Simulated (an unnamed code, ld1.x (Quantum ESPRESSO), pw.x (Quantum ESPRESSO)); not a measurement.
**Hf (Z = 72): does the PAW potential hold in the solid?**

- Element: hafnium (Hf)
- Generator: ld1.x (Quantum ESPRESSO) 7.5
- Type: PAW
- Functional: PBE
- Relativity: scalar-relativistic
- Frozen core: [Kr] 4d10 4f14
- Valence charge: 12
- Reference configuration: 5s2 5p6 5d2 6s2 6p0
- Partial waves: 5s (bound): rcut 1.70, rcutus 2.15 bohr; 6s (bound): rcut 1.70, rcutus 2.15 bohr; 5p (bound): rcut 1.75, rcutus 2.10 bohr; 6p (bound, empty): rcut 1.75, rcutus 2.10 bohr; 5d (bound): rcut 2.40, rcutus 2.95 bohr; 5d channel at 0.45 Ry: rcut 2.40, rcutus 2.95 bohr
- Local potential: all-electron potential smoothed inside 2.85 bohr (lloc = -2)
- Core correction: Bessel-smoothed model core inside 1.05 bohr
- Augmentation charge: BESSEL, radius 1.60 bohr

Atomic tests: cutoffs needed: 21 Ry and 35 Ry (the cutoffs (Ry, on a coarse ladder) from which the occupation-weighted sum of valence levels, in a spherical-Bessel basis at the reference potential, stays within 10 and 1 mRy of its value at 400 Ry); ghost test: no extra level below or beside the all-electron valence levels (s, p, d, f tested) (spherical-Bessel basis up to 400 Ry, 20 bohr box); configuration tests: test run stopped at test 1 of 7 (negative rho).

Crystal test: sc Hf in pw.x 7.5, no spin, 11³ k-points, Fermi–Dirac smearing 0.01 Ry, cutoffs 45/360 Ry. The reference is all-electron LAPW (unnamed code) with the same functional, mesh and smearing; V0 and B0 come from Birch–Murnaghan fits to the pressures at five volumes. Errors are pseudo minus all-electron; Δ is the rms difference of the E(V) curves that follow from these fits, minima aligned, over ±6 % about the mean V0. Mesh and smearing are coarse, so the numbers serve the comparison and aren't converged zero-temperature values; the lattice is a test structure that the element need not adopt.

```csv
V (Å³/atom),P all-electron (GPa),P pseudo (GPa)
23.742,3.69,4.58
24.367,1.59,2.37
24.992,-0.29,0.38
25.617,-1.98,-1.39
26.242,-3.49,-2.98
```

All-electron: a0 = 2.920 Å (V0 = 24.89 Å³/atom), B0 = 72.2 GPa.

Pseudopotential: mean pressure error (GPa): +0.69; a0 (Å): 2.929; a0 error (%): +0.31; B0 error (%): +2.0; Δ (meV/atom): 3.7. The largest radius (2.95 bohr) exceeds half the bond length (2.76 bohr), so the spheres overlap, which is one possible source of error among others. Atomic configuration tests: test run stopped at test 1 of 7 (negative rho).

At the middle volume, how do free energy and pressure move when the wave cutoff is lowered (ecutrho held at 360 Ry)?

```tsv
cutoff (Ry)	shift of F (meV/atom)	shift of P (GPa)
20	+361.1	-6.01
27	+52.9	-1.68
36	+7.3	+0.07
```

The run at the middle volume (56 k-points, 8 iterations) took about 12 s on one core of a shared host (Neoverse-V1, 32 threads, 247 GiB, load 48).
